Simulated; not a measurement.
## Zr₂Cu: reading a single point

```
CELL_PARAMETERS angstrom
0.00000 3.07969 0.00000
3.07969 0.00000 0.00000
1.53984 1.53984 -5.40891
ATOMIC_POSITIONS crystal
Zr 0.34000 0.34000 0.32000
Zr 0.66000 0.66000 0.68000
Cu 0.00000 0.00000 0.00000
```

Level: PBE, no spin polarisation; 420 eV; 11×11×11 Γ-centred mesh; fermi-dirac occupations (width 0.0185 eV); the program, fixed geometry.

Formation energy: 0.01 eV an atom against the elements' usual phases (free molecules for gases, crystals otherwise, with no correction for O₂ or N₂), too near zero to call. Relaxing would lower it.
Forces: The largest is on Zr1 (and as large on other atoms): 1.47 eV/Å, components (0.00, 0.00, 1.47). It makes 52° with the line to a nearest neighbour, Cu3 at 2.78 Å.
Stress: The pressure is 19.3 GPa (compression positive), so with the atoms held at these fractions the cell would first expand; the forces are large, so a full relaxation may end otherwise.
Contacts: Zr–Cu at 2.78 Å: least valence density 0.24 e/Å³ and ELF 0.21 there. Zr–Zr at 2.92 Å: least valence density 0.24 e/Å³ and ELF 0.17 there. Cu–Cu at 3.08 Å: least valence density 0.19 e/Å³ and ELF 0.37 there. These are pseudo-fields; inside the PAW spheres they differ from the all-electron ones.
Charges: Bader charges in e: Zr +0.57, Cu -1.03. In the mean Zr gives up most and Cu takes most. There are 2 density maxima away from the nuclei.
At the Fermi level: It is a metal, with about 1.4 states/eV a cell as the mean within 0.25 eV of the Fermi level, mostly Zr d (74 %).

Origin: a known structure type with other elements, at an estimated volume, so it need not be a known compound. Caveats: atoms or cell far from equilibrium.

Cost: the run behind this (3 atoms in its input) needed 46 s on one thread (processor not recorded). The program was a development build.
